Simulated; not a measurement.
## Structure search for Y2Be2N

All numbers below come from DFT PBE, scalar-relativistic, plane waves, PAW. Settings: cutoff 420 eV, Γ-centred meshes spaced at most about 0.3 Å⁻¹, and about 0.25 Å⁻¹ or finer for metals (2π included), Gaussian smearing. No spin polarisation.

Formation energies are uncorrected and refer to the elements' standard structures at the same level (N₂ as a molecule).

All energies are static (0 K, no zero-point motion). Larger cells and other orderings weren't all tried, so the list isn't exhaustive. A magnetic state wasn't ruled out in cells without spin, among them I4/mmm, P-3m1 at 17.1 Å³/atom, Immm, Cmmm, P6/mmm and others.

Invented guesses were relaxed alike, and ends that match in structure were merged. ΔE counts from the first row. Coordination counts Be or Y atoms around N (for each partner element, those within 1.25 times its shortest distance or 1.15 times the sum of covalent radii, where it is the nearest in units of that sum or under 1.3; a plus sign parts groups by distance over the sum of covalent radii). The ends were matched against large subsets of the Crystallography Open Database and the Materials Project, so a missing match doesn't prove that a structure is unreported.

```
#          reached from  type and space group  atoms  Å³/atom  coordination  ΔE (meV/atom)  gap on mesh (eV)  in databases
1           random cell      I4/mmm (No. 139)      5     16.6           N 6              0              0.00      no match
2           random cell       P-3m1 (No. 164)      5     17.1           N 6            301              0.00      no match
3  Pr2Ni2Sn type (Immm)         Immm (No. 71)      5     15.6         N 8+4            565              0.00      no match
4           random cell       P-3m1 (No. 164)      5     17.1         N 2+6            598              0.00      no match
5  Ho2InNi2 type (Cmmm)         Cmmm (No. 65)      5     15.4           N 8            674              0.00      no match
6           random cell      P6/mmm (No. 191)      5     19.4         N 2+6           1124              0.00      no match
7           random cell      P4/mmm (No. 123)      5     24.6           N 2           1195              0.00      no match
```

The lowest: Space group I4/mmm (No. 139), tetragonal, a = 4.823 Å, c = 7.130 Å. Y has 2 N at 2.41 Å, 4 Be at 2.90 Å, 4 Be at 3.10 Å and 6 Y at 3.41–3.57 Å; Be is surrounded by 1 N at 1.61 Å, 4 Y at 2.90 Å and 4 Y at 3.10 Å; N is surrounded by 2 Be at 1.61 Å and 4 Y at 2.41 Å. Its energy over the elements is −0.62 eV/atom. It lies below the elements, which doesn't yet make it stable against other compounds or structures. An observed structure of this formula, if there is one, may be missing.

```cif
data_structure
_symmetry_space_group_name_H-M 'P 1'
_symmetry_Int_Tables_number 1
_cell_length_a 4.9337
_cell_length_b 4.9337
_cell_length_c 4.9337
_cell_angle_alpha 121.476
_cell_angle_beta 121.476
_cell_angle_gamma 87.463
_cell_volume 82.94
loop_
_atom_site_label
_atom_site_type_symbol
_atom_site_fract_x
_atom_site_fract_y
_atom_site_fract_z
_atom_site_occupancy
Y1 Y 0.50000 0.00000 0.50000 1
Y2 Y 0.00000 0.50000 0.50000 1
Be1 Be 0.77362 0.77362 0.00000 1
Be2 Be 0.22638 0.22638 0.00000 1
N1 N 0.00000 0.00000 0.00000 1
```

The second: Space group P-3m1 (No. 164), trigonal, a = 3.542 Å, c = 7.870 Å. Y is surrounded by 3 N at 2.43 Å, 4 Be at 3.00–3.03 Å, 3 Y at 3.34 Å and 6 Y at 3.54 Å; Be is surrounded by 3 Be at 2.18 Å and 4 Y at 3.00–3.03 Å; N has 6 Y at 2.43 Å. Counting Be or Y atoms around N, the first and the second both have N 6. Cells relaxed within their symmetry can be saddle points. Some candidate types were left out of the draw beforehand, so a known form may be missing.
